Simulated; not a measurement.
**Relaxing antimony (diamond)**

Level of theory: DFT, revPBE, plane waves (420 eV) with PAW, scalar-relativistic. (PAW data from PBE, frozen cores regenerated.)

k-point mesh 8×8×8, Fermi-Dirac smearing 0.1 eV, no spin polarisation. Cell and atoms relax.

Starting structure:

```
Sb
1.0
     0.00000    3.32309    3.32309
     3.32309    0.00000    3.32309
     3.32309    3.32309    0.00000
Sb
2
Direct
  0.12500 0.12500 0.12500
  0.87500 0.87500 0.87500
```

**Question.** What cell does the relaxation end in?

**Answer.** Fd-3m with a = 7.054 Å; 43.88 Å³ per atom against 36.70 at the start (19.6 %).

**Question.** How much energy does the relaxation gain?

**Answer.** 144.6 meV per atom.

Time and hardware: the revPBE relaxation behind this (2 atoms in its input) needed 2.7 s of wall time on 2 threads (processor not recorded). The program was a development build.
